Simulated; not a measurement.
# A N vacancy in wurtzite AlN, 95 atoms, charge −1

All numbers come from an electronic-structure code (PAW, plane waves, no spin–orbit coupling) at the single k point (¼, ¼, ¼) without its symmetry partners. The atoms were relaxed with PBEsol in a fixed cell; other functionals are single points on those atoms unless said otherwise. The valence top and gap of the host come from its small cell on a dense mesh, with the band extrema sought between the mesh points, lined up by the mean potential, PBEsol gap 4.09 eV, HSE06 gap 5.54 eV. The charge correction uses an assumed dielectric constant of 8.5.

Cell: a = 9.341 Å, b = 10.787 Å, c = 9.967 Å, α = 90.00°, β = 90.00°, γ = 90.00°.

Nearest atoms after relaxation, from the placed atom (for vacancies from the middle of the vacant sites): Al at 1.70 Å, Al at 1.71 Å, Al at 1.91 Å, Al at 1.93 Å, Al at 2.98 Å, N at 3.02 Å, N at 3.05 Å, N at 3.06 Å.

Chemical potentials μ are those of reference phases of the elements at zero temperature by the same functional (the usual solids, diamond for C, grey Sn, and the molecules H2, N2, O2, F2, Cl2, Br2 and S8).

| functional | E(defect) − E(host) − Σ nμ + q·E_VBM (eV) | monopole (eV) | alignment (eV) | formation energy at E_F = VBM (eV) | moment (μB) | wall time, shared host |
| --- | --- | --- | --- | --- | --- | --- |
| PBEsol | 9.55 | 0.24 | 0.04 | 9.83 | 0 (no spin) | 9.9 s on NVIDIA GB300 (relaxation) |
| HSE06 | 10.87 | 0.24 | 0.04 | 11.15 | 0 (no spin) | 22 s on NVIDIA GB300 |

HSE06 one-electron levels near the gap (the ten most localised at most), from the host's valence top, not corrected for the charge's images:

```tsv
level (eV)	spin	filling	atoms sharing it	element of the atom with most weight
-0.26	both	2.00	45.4	spread
0.27	both	2.00	14.6	Al
3.91	both	2.00	11.3	Al
5.29	both	0.00	12.9	Al
5.35	both	0.00	12.2	Al
```

All elements are taken at their own reference at once; growth conditions shift these energies, within the limits that competing phases set.

One k point and a cell of this size can leave errors of several tenths of an eV in such numbers.
